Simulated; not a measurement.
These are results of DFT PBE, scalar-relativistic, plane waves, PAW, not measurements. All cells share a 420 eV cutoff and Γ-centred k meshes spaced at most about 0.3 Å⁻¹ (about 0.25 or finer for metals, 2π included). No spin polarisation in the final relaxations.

All energies are static (0 K, no zero-point motion).

Two forms of B were relaxed alike.

1.

```yaml
crystal:
  lattice:
    - [2.27385, 1.31281, 2.49221]
    - [-2.27385, 1.31281, 2.49221]
    - [0.00000, -2.62562, 2.49221]
  atoms:
    - { symbol: B, position: [0.15015, 0.15015, 0.53258] }
    - { symbol: B, position: [0.53258, 0.15015, 0.15015] }
    - { symbol: B, position: [0.15015, 0.53258, 0.15015] }
    - { symbol: B, position: [0.46742, 0.84985, 0.84985] }
    - { symbol: B, position: [0.84985, 0.84985, 0.46742] }
    - { symbol: B, position: [0.84985, 0.46742, 0.84985] }
```

2.

```yaml
crystal:
  lattice:
    - [2.69620, 0.00000, 0.00000]
    - [0.00000, 2.69620, 0.00000]
    - [0.00000, 0.00000, 2.69620]
  atoms:
    - { symbol: B, position: [0.50000, 0.00000, 0.00000] }
    - { symbol: B, position: [0.00000, 0.50000, 0.00000] }
    - { symbol: B, position: [0.00000, 0.00000, 0.50000] }
```

Question: Which form is favoured at zero pressure, and by what margin per atom?

Answer: Cell 1 is lower, by 225 meV/atom. Cell 1 has space group R-3m (No. 166), 7.4 Å³/atom and no gap on its mesh; cell 2 has space group Pm-3m (No. 221), 6.5 Å³/atom and no gap. Counting all near atoms (those within 1.25 times the shortest such distance or 1.15 times the sum of covalent radii), cell 1 has B 5 and cell 2 has B 8. The lower one is the more open, so pressure narrows the difference. In cell 1, around B lie 5 B at 1.74–1.82 Å. In cell 2, around B lie 8 B at 1.91 Å. Both come from invented guesses. A third cell relaxed alike, in C2/m, lies 189 meV/atom below the lower of the two. The part of the Crystallography Open Database at hand lists B in space groups No. 58, 134, 166; sharing a group (R-3m) doesn't make a cell the listed structure.

Cells relaxed within their symmetry can be saddle points.

Run times: 3 of the runs behind this (PBE cell relaxation; inputs of 3 to 6 atoms) took 5.8 s to 2.3 min of wall time each, on one thread of various Arm Neoverse and Intel Xeon processors. Launch command: `dft run input.yaml --threads 1 --pin off --max-ram 2560MiB --backend cpu --events-out ev --progress --plain --runs-dir out`. The hosts were shared, and the program was a development build.
